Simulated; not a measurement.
Level of theory: DFT PBE, scalar-relativistic, plane waves, PAW. Cutoff 420 eV, Γ-centred meshes of about 0.25 Å⁻¹ or finer for metals and 0.3 Å⁻¹ for insulators (2π included), Gaussian smearing. No spin polarisation.

A search over trial structures of SiSn₇ gave this relaxed cell.

```xyz
8
Lattice="6.5055 0.0000 0.0000 0.0000 6.5055 0.0000 0.0000 0.0000 6.5055" Properties=species:S:1:pos:R:3 pbc="T T T"
Si    0.0000    0.0000    0.0000
Sn    0.0000    3.2527    3.2527
Sn    1.5514    4.9541    4.9541
Sn    3.2527    0.0000    3.2527
Sn    4.9541    1.5514    4.9541
Sn    4.9541    4.9541    1.5514
Sn    3.2527    3.2527    0.0000
Sn    1.5514    1.5514    1.5514
```

Problem. Is it a true minimum?

Solution. As far as tested, yes. The phonons at Γ show no imaginary mode. (Phonon run: 6×6×6 k mesh, Gaussian smearing of 0.10 eV.) After random moves of the atoms it relaxes back. Other q points weren't tested. The optical modes at Γ run from 39 to 284 cm⁻¹. Si is surrounded by 4 Sn at 2.69 Å; Sn on a site of symmetry -42m is surrounded by 4 Sn at 2.86 Å; Sn on a site of symmetry 3m is surrounded by 1 Si at 2.69 Å and 3 Sn at 2.86 Å.

Phonons of metals hang on the k mesh and the smearing.

Wall time of the runs, where recorded: PBE cell relaxation (8 atoms), 2 min on one thread; PBE phonon run, 7.2 min on 3 threads. They ran on Intel Xeon Platinum 8259CL (Skylake/Cascade Lake). The times give a sense of scale, and aren't a controlled comparison. The hosts were shared, so the times are rough. The program was a development build.
